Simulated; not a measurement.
Here is an unrelaxed guess for VMo3S8.

Space group P-6m2 (No. 187). a = 3.297 Å, b = 3.297 Å, c = 27.276 Å, α = 90.00°, β = 90.00°, γ = 120.00°
| atom | site | symmetry | x | y | z |
| --- | --- | --- | --- | --- | --- |
| V | 1a | -6m2 | 0.0000 | 0.0000 | 0.0000 |
| Mo | 1b | -6m2 | 0.0000 | 0.0000 | 0.5000 |
| Mo | 2g | 3m. | 0.0000 | 0.0000 | 0.2500 |
| S | 2h | 3m. | 0.3333 | 0.6667 | 0.0589 |
| S | 2h | 3m. | 0.3333 | 0.6667 | 0.5589 |
| S | 2i | 3m. | 0.6667 | 0.3333 | 0.1911 |
| S | 2i | 3m. | 0.6667 | 0.3333 | 0.6911 |

Level of theory: DFT PBE, scalar-relativistic, plane waves, PAW. Settings: cutoff 420 eV, Γ-centred mesh 6×6×1 on the computed 12-atom cell, Gaussian smearing of 0.10 eV; collinear spin from starting moments 2.0 1.0 1.0 1.0 0.0 0.0 0.0 0.0 0.0 0.0 0.0 0.0 μB.

Formation energies are uncorrected and refer to the elements' standard structures at the same level.

Q: Estimate its pressure, forces and energy as it stands.

A: The pressure is -10.3 GPa (the mean over three directions, positive in compression), the largest force is 1.89 eV/Å, and the energy is −0.81 eV/atom against the elements. The shortest distance is 2.49 Å.

Q: How much does it gain on relaxing, and where does it end?

A: Relaxing gains under 0.1 eV/atom (the start's value is from the coarse mesh, so the gain is rough) in 11 ionic steps and ends at −0.89 eV/atom on the finer mesh. The symmetry stays P-6m2 (No. 187). The volume per atom shrinks by 1.0 %, from 21.4 to 21.2 Å³. The shortest distance goes from 2.49 Å (Mo–S and V–S) to 2.36 Å (V–S). Conventional cell: a = 3.185 Å, c = 28.926 Å. V has 6 S at 2.36 Å; around Mo on a site of symmetry -6m2 lie 6 S at 2.41 Å; S on its first site is surrounded by 3 V at 2.36 Å; 4 more sites not described.

The last run used collinear spin, a 12×12×2 mesh (in the run's order of axes) for its 12-atom cell and Gaussian smearing of 0.10 eV. Weakly bound directions are ill-defined at this level, which has no dispersion term. No Hubbard U is applied to the 3d shell of V. The reference form of S is held partly by dispersion forces, which this level lacks. The magnetic state reached may not be the lowest. The relaxation can't lower the symmetry of the start. A structure relaxed within its symmetry needn't be a true minimum.

Wall-clock times with 12 atoms in the input, where recorded: PBE single point, 19 s; PBE cell relaxation (2 runs), 2 to 2.5 min each. They ran on 4 threads of Intel Xeon at 2.7 GHz. Launch command: `dft run input.yaml --threads 4 --pin off --max-ram 8192MiB --backend cpu --events-out ev --progress --plain --runs-dir out`. Each time covers all that its run computed. The hosts were shared, so the times are rough. The program was a development build.
